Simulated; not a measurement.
Theory: DFT PBE, scalar-relativistic, plane waves, PAW. Settings: cutoff 420 eV, Γ-centred meshes spaced at most about 0.3 Å⁻¹, and about 0.25 Å⁻¹ or finer for metals (2π included), Gaussian smearing. No spin polarisation.

Each guess is relaxed in cell and atoms at zero pressure, on a coarse mesh first where it starts far from rest and then on a converged one. The steps can't lower the symmetry of the start, but it can rise. Energies are static (0 K, no zero-point motion).

Two unrelaxed guesses for Y3AlN4:

A.

```cif
data_structure
_symmetry_space_group_name_H-M 'Pm-3m'
_symmetry_Int_Tables_number 221
_cell_length_a 5.0398
_cell_length_b 5.0398
_cell_length_c 5.0398
_cell_angle_alpha 90.000
_cell_angle_beta 90.000
_cell_angle_gamma 90.000
_cell_volume 128.01
loop_
_atom_site_label
_atom_site_type_symbol
_atom_site_symmetry_multiplicity
_atom_site_Wyckoff_symbol
_atom_site_fract_x
_atom_site_fract_y
_atom_site_fract_z
_atom_site_occupancy
Y1 Y 3 c 0.50000 0.00000 0.50000 1
Al1 Al 1 a 0.00000 0.00000 0.00000 1
N1 N 3 d 0.00000 0.50000 0.00000 1
N2 N 1 b 0.50000 0.50000 0.50000 1
```

B.

```cif
data_structure
_symmetry_space_group_name_H-M 'P4/mmm'
_symmetry_Int_Tables_number 123
_cell_length_a 3.5637
_cell_length_b 3.5637
_cell_length_c 10.0796
_cell_angle_alpha 90.000
_cell_angle_beta 90.000
_cell_angle_gamma 90.000
_cell_volume 128.01
loop_
_atom_site_label
_atom_site_type_symbol
_atom_site_symmetry_multiplicity
_atom_site_Wyckoff_symbol
_atom_site_fract_x
_atom_site_fract_y
_atom_site_fract_z
_atom_site_occupancy
Y1 Y 1 a 0.00000 0.00000 0.00000 1
Y2 Y 2 h 0.50000 0.50000 0.25000 1
Al1 Al 1 b 0.00000 0.00000 0.50000 1
N1 N 2 g 0.00000 0.00000 0.25000 1
N2 N 1 d 0.50000 0.50000 0.50000 1
N3 N 1 c 0.50000 0.50000 0.00000 1
```

**Question.** Which guess leads to the lower structure, and by how much?

**Answer.** B ends lower, by 60 meV/atom. A: Pm-3m at 16.0 Å³/atom → Pm-3m at 13.7 Å³/atom; B: P4/mmm at 16.0 Å³/atom → P4/mmm at 13.6 Å³/atom. Counting N atoms around Al and Y (those within 1.25 times the shortest such distance or 1.15 times the sum of covalent radii; a plus sign parts nearer from farther groups; the shortest distance is added where it is long for a bond; a slash parts the counts of unlike sites), the end of A has Y 6, Al 6 from 2.4 Å and the end of B has Y 1+5/6, Al 2+4. End of A. Conventional cell: a = 4.780 Å. Around Y lie 6 N at 2.39 Å, 4 Al at 3.38 Å and 8 Y at 3.38 Å; Al has 6 N at 2.39 Å and 12 Y at 3.38 Å; N on a site of symmetry 4/mmm has 2 Al at 2.39 Å and 4 Y at 2.39 Å; 1 more site not described. End of B. Conventional cell: a = 3.407 Å, c = 9.365 Å. Around Y on a site of symmetry 4mm lie 1 N at 2.19 Å, 5 N at 2.41–2.49 Å and 4 Al at 3.25 Å; Al is surrounded by 2 N at 2.11 Å, 4 N at 2.41 Å and 8 Y at 3.25 Å; N on a site of symmetry 4mm has 1 Al at 2.11 Å, 4 Y at 2.41 Å and 1 Y at 2.57 Å; 3 more sites not described.

Ends held by symmetry can be saddle points. Neither end is the lowest form computed: that has Y and Al ordered on rock salt sites, space group Fmm2 (No. 42) and lies 44 meV/atom below the better end. Some types were kept out of the candidates beforehand, so the set may lack a known form.
